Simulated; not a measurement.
## Equation of state of lithium, hcp

All numbers below come from an electronic-structure code, DFT, revPBE, plane waves (420 eV) with PAW, scalar-relativistic. (PAW data from PBE, frozen cores regenerated.)

The cell is scaled uniformly from the relaxed one, with fractional coordinates and shape fixed. Energies are extrapolated to zero smearing, pressures are those at the given smearing. Magnetic state: spin not included.

```csv
V (Å³/atom),E − E₀ (meV/atom),P (GPa)
18.604,14.7,2.05
19.450,6.1,1.25
20.296,1.4,0.58
21.141,0.0,0.01
21.987,1.3,-0.46
22.832,4.9,-0.87
23.678,10.5,-1.20
```

Problem. Fit a third-order Birch-Murnaghan equation.

Solution. V₀ = 21.14 Å³/atom, B₀ = 13.0 GPa, B₀′ = 3.3.

Time and hardware: 7 timed runs behind this (revPBE equation of state; inputs of 2 atoms) took 0.76 to 1.4 s of wall time each (median 0.97 s), on 2 threads (processor not recorded). The program was a development build.
